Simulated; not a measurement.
An input:

```yaml
crystal:
  lattice:
    - [2.5069034938, 0.0, 0.0]
    - [-1.2534517469, 2.1710421105, 0.0]
    - [0.0, 0.0, 4.4782219299]
  atoms:
    - { symbol: Cr, position: [0.3333333333, 0.6666666667, 0.25] }
    - { symbol: Cr, position: [0.6666666667, 0.3333333333, 0.75] }
hamiltonian:
  xc: rpbe
  pseudopotentials:
    kind: paw
    paw:
      Cr: "pseudopotentials/Cr.paw"
basis:
  ecutwfc: 420
  fft_grid_basis: typed
kpoints:
  mp_grid: { grid: [24, 24, 12], shift: [0, 0, 0] }
magnetization:
  spin_polarized: false
scf:
  occupations: { method: fermi_dirac, width: 0.1 }
```

Terminal output

```
Engine: dft, aarch64-unknown-linux-gnu
Pseudopotentials: kind: paw
Pseudopotential: Cr, paw, valence charge 14, recommended cutoff 420 eV (normal) 
Functional definition: RPBE
  parameter kappa = 0.804
  parameter beta = 0.06672455060314922
  exchange = rpbe_x(kappa = kappa, mu = beta*pi^2/3)
  correlation = pbe_c(beta = beta)
Crystal: 2 atoms, lattice volume = 24.373 Å³
Basis set: ecut = 420 eV, 489 PW (Γ)
Bands: 18, of which v1, the nominal top of the filled ones, is band 14 counted from 1 (13 counted from 0)
Symmetry: 24 space group operations
Space group: P63/mmc (ITA 194), of the structure as read, at distance tolerance 2.9e-5 Å
k-points: 427 of 6912
Non-local potential: Cr, projectors of the file, l = 0: 3, l = 1: 2, l = 2: 3, l = 3: 1
PAW form: soft (Blöchl's): semilocal exchange-correlation on the pseudo side does not see the compensation charge
PAW frozen core: Cr, regenerated for the run's functional, and the local potential with it (the file was generated under x = pbe(κ = 0.804, μ = 0.2195149727645171), c = pbe(β = 0.06672455060314922))
PAW one-centre angular grid: Cr, 590 points (default); XC on 64 Gauss nodes
Initial density: superposition of atomic densities (neutral atoms: chi_scale 0, normalization atom), corrected by the library's trained network
Initial wavefunctions: pseudopotential atomic-orbital guess
Functional: x = rpbe, c = pbe(β = 0.06672455060314922)
SCF iter   1: F=—  HF=-6763.713699 eV  |F-HF|=—  |Δ(HF+E_count)|=         —  Δρ=9.50e-3  dr2=1.72e-2  ethr=1.77e-3  ⟨swp⟩=4.1  Hψ=60512  notcnv=0
automatic band count: the SCF goes on with 22 bands, as 18 were too few: the levels above may hold too much charge
SCF iter   2: F=—  HF=-6763.711427 eV  |F-HF|=—  |Δ(HF+E_count)|=   2.27e-3  Δρ=4.88e-3  dr2=4.86e-3  ethr=6.13e-5  ⟨swp⟩=1.0  Hψ=12810  notcnv=0
SCF iter   3: F=—  HF=-6763.710536 eV  |F-HF|=—  |Δ(HF+E_count)|=   8.91e-4  Δρ=5.28e-4  dr2=4.75e-5  ethr=1.73e-5  ⟨swp⟩=2.2  Hψ=11448  notcnv=0
SCF iter   4: F=—  HF=-6763.710520 eV  |F-HF|=—  |Δ(HF+E_count)|=   1.62e-5  Δρ=1.09e-4  dr2=1.65e-6  ethr=1.70e-7  ⟨swp⟩=2.3  Hψ=13289  notcnv=0
SCF iter   5: F=—  HF=-6763.710520 eV  |F-HF|=—  |Δ(HF+E_count)|=   4.78e-8  Δρ=3.58e-5  dr2=1.65e-7  ethr=5.88e-9  ⟨swp⟩=2.3  Hψ=15006  notcnv=0
SCF iter   6: F=-6763.710520 eV  HF=-6763.710520 eV  |F-HF|=6.49e-10  |Δ(HF+E_count)|=   8.18e-8  Δρ=3.75e-6  dr2=1.76e-9  ethr=3.57e-10  ⟨swp⟩=2.0  Hψ=17262  notcnv=0
SCF 1 converged in 6 iterations: F = -6763.710520 eV  dr2 = 1.76e-9
SCF converged after 6 iterations
Free energy (F): -6763.710520 eV
Harris-Foulkes:  -6763.710520 eV  (|F-HF|=6.49e-10)
Internal energy: -6763.603806 eV  (E = F + TS)
E sigma→0 (E₀):  -6763.657163 eV
Entropy (-TS):   -0.106714 eV (-53.357 meV/atom)
Fermi energy:    18.222890 eV
--- Per-component energies (eV) ---
  E_band       = -314.892868
  E_kinetic    = 685.454971
  E_local      = -2454.909764  (includes V_loc(G=0)·N_el)
  E_nonlocal   = 155.803463
  E_hartree    = 1066.611282
  E_xc         = -279.742890
  E_vxc        = -356.319772  (∫ρ·V_xc dr)
  E_paw        = -2398.842835  (= ΣΔE_a)
  E_vpaw       = -478.143145  (= ΣTr[D̂ρ^β])
  E_aug_tail   = 0.000815  (compensation charges beyond the density's cutoff)
  E_ewald      = -3537.877295
  E_core_change = -0.101553  (= ΣΔE_core)
  E_smearing   = -0.106714  (= −TS)
  E_closure    = 0.000000  (closes the sum)
  Σ components = -6763.710520   (vs F -6763.710520, Δ=0.00e0)
```

Cost: the run behind this (2 atoms in its input) took 4 s on 2 threads of Arm Neoverse V2. The host was shared with other jobs. The program was a development build.
